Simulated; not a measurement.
## Levels of theory on GdP (rocksalt start)

The compound was started in one structure type and brought to zero pressure at each level (plane-wave PAW code unnamed, Gaussian smearing of 0.05 eV, scalar-relativistic unless SOC, spin–orbit coupling, is named).

The start came from a table of structure types; no claim is made that the compound takes it.

The cell at PBEsol (neighbours within 15 % of each site's shortest distance, so a longer bond may be listed from one end only): Symmetry: Fm-3m, No. 225, cubic system. The conventional cell has a = 5.653 Å, b = 5.653 Å, c = 5.653 Å, α = 90.00°, β = 90.00°, γ = 90.00°. Around Gd (site symmetry m-3m) lie 6 P at 2.83 Å. Around P (site symmetry m-3m) lie 6 Gd at 2.83 Å.

| level | cutoff (eV) | k-mesh | final group | a (Å) | V (Å³/atom) | gap (eV) | B0 (GPa) | E_f (eV/atom) | largest moment (μB) | moments |
| --- | --- | --- | --- | --- | --- | --- | --- | --- | --- | --- |
| PBEsol | 420 | 10×10×10 | Fm-3m | 5.653 | 22.58 | semimetal (overlap 1.1) | 86 | -1.64 | 6.93 | parallel |
| r²SCAN | 500 | 10×10×10 | Fm-3m | 5.743 | 23.67 | semimetal (overlap 1.1) | 85 | -1.79 | 7.00 | parallel |

Question: What does PBE (420 eV, 10×10×10 mesh) give?

Answer: final group Fm-3m, a (Å) 5.732, V (Å³/atom) 23.55, gap (eV) semimetal (overlap 1.1), B0 (GPa) 79, E_f (eV/atom) -1.63, largest moment (μB) 6.93, moments parallel.

Volumes against PBE: PBEsol −4.1 %, r²SCAN +0.5 %. PBEsol < PBE is the usual order of volumes: a stronger gradient correction lowers the energy of inhomogeneous, expanded densities and so lengthens the bonds (here 1.4 % in length from PBEsol to PBE, a third of the change in volume). Of these two, the larger cell is the softer: stretching the PBEsol crystal to the PBE volume along its own (Murnaghan) curve would take its modulus to B0 (V0/V)^B0′ = 86 × (22.58/23.55)^3.6 = 74 GPa, against 79 GPa found, so volume alone would soften it more than is found. The formation energy spans 0.16 eV/atom over the functionals (r²SCAN lowest, PBE highest); the spread holds the functional's effect on the elements as well as on the compound.

The magnetic order is the one that the runs kept or chose among a few; it needn't be the lowest. Without a U the 4f levels of Gd lie too near the Fermi level. The heavy elements are treated without spin–orbit coupling. All functionals run on datasets generated with PBE. Semimetal marks a closed-shell electron count whose filled and empty bands touch or overlap (in eV, over the k-mesh); semilocal functionals overstate such overlaps, so the smaller ones may in fact be gaps. E_f is the formation energy from the elements run alike, at 0 K, without zero-point energy or dispersion between the molecules, chains or layers of the solid elements; it is good to about 0.01 eV/atom as a calculation, less where an element has an open f shell.

All runs used the PAW datasets of the set soft_2.

Cost: 19 of the runs behind this (inputs of 2 atoms) took 3 to 29 s of wall time each (median 4.8 s), on 2 to 4 threads of Intel Xeon Platinum 8488C (Sapphire Rapids), where recorded. Among them: PBE single point (7 runs), 3 to 3.9 s each on 2 threads; PBEsol single point (4 runs), 4.3 to 4.8 s each on 4 threads; r2SCAN single point (5 runs), 7 to 9.2 s each on 2 threads. Launch command of the longest: `dft run input.yaml --threads 2 --pin off --max-ram 2662MiB --backend cpu --events-out ev --progress --plain --runs-dir out`. This isn't a like-for-like benchmark. Some hosts were shared, so the times are rough. The program was a development build.
